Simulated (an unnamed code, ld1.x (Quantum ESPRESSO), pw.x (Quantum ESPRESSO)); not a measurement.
**From atom to crystal: PAW potential for fluorine**

ld1.x (Quantum ESPRESSO) 7.5 input, shortened:

```
&input
   title='F', zed=9., rel=1, dft='PBESOL', iswitch=3,
   config='[He] 2s2 2p5 3d-2'
 /
 &inputp
   pseudotype=3, lpaw=.true., tm=.true., lloc=-1, rcloc=1.15,
   nlcc=.true., new_core_ps=.true.,
   which_augfun='BG', rmatch_augfun=0.60
 /
5
2S  1  0   2.00   0.00  0.60  0.75  0.0
2S  1  0   0.00  -1.45  0.60  0.75  0.0
2P  2  1   5.00   0.00  1.05  1.15  0.0
2P  2  1   0.00   0.20  1.05  1.15  0.0
3D  3  2  -2.00   0.45  1.10  1.15  0.0
 &test
   configts(1)='2s2 2p5'
 /
```

Atomic tests: cutoffs needed: 60 Ry and 110 Ry (the cutoffs (Ry, on a coarse ladder) from which the occupation-weighted sum of valence levels, in a spherical-Bessel basis at the reference potential, stays within 10 and 1 mRy of its value at 400 Ry); ghost test: no extra level below or beside the all-electron valence levels (s, p, d, f tested) (spherical-Bessel basis up to 400 Ry, 20 bohr box); largest excitation error: +179 meV (all-electron minus pseudo) for 2s2 2p1, out of 7 test configurations.

Crystal test: bcc F in pw.x 7.5, no spin, 17³ k-points, Fermi–Dirac smearing 0.01 Ry, cutoffs 135/900 Ry. The reference is all-electron LAPW (unnamed code) with the same functional, mesh and smearing; V0 and B0 come from Birch–Murnaghan fits to the pressures at five volumes. Errors are pseudo minus all-electron; Δ is the rms difference of the E(V) curves that follow from these fits, minima aligned, over ±6 % about the mean V0. Mesh and smearing are coarse, so the numbers serve the comparison and aren't converged zero-temperature values; the lattice is a test structure that the element need not adopt.

```
V (Å³/atom)  P all-electron (GPa)  P pseudo (GPa)
      8.870                  3.71          298.69
      9.104                  1.60          275.94
      9.337                 -0.18          268.77
      9.570                 -1.69          260.43
      9.804                 -2.96          255.24
```

All-electron: a0 = 2.651 Å (V0 = 9.31 Å³/atom), B0 = 66.5 GPa.

Pseudopotential: converged, but broken (pressure over 100 GPa off). The pressure does not cross zero within the volumes sampled, so no fit is given. A pressure error of this size marks a broken potential; the numbers have no physical meaning.

At the middle volume, how do free energy and pressure move when the wave cutoff is lowered (ecutrho held at 900 Ry)?

```json
{"cutoff (Ry)": "61", "shift of F (meV/atom)": "+313.7", "shift of P (GPa)": "-17.57"}
{"cutoff (Ry)": "81", "shift of F (meV/atom)": "+161.2", "shift of P (GPa)": "-15.45"}
{"cutoff (Ry)": "108", "shift of F (meV/atom)": "+12.2", "shift of P (GPa)": "-1.61"}
```

The run at the middle volume (165 k-points, 23 iterations) took about 2.3 min on one core of a shared host (Neoverse-V1, 32 threads, 247 GiB, load 21).
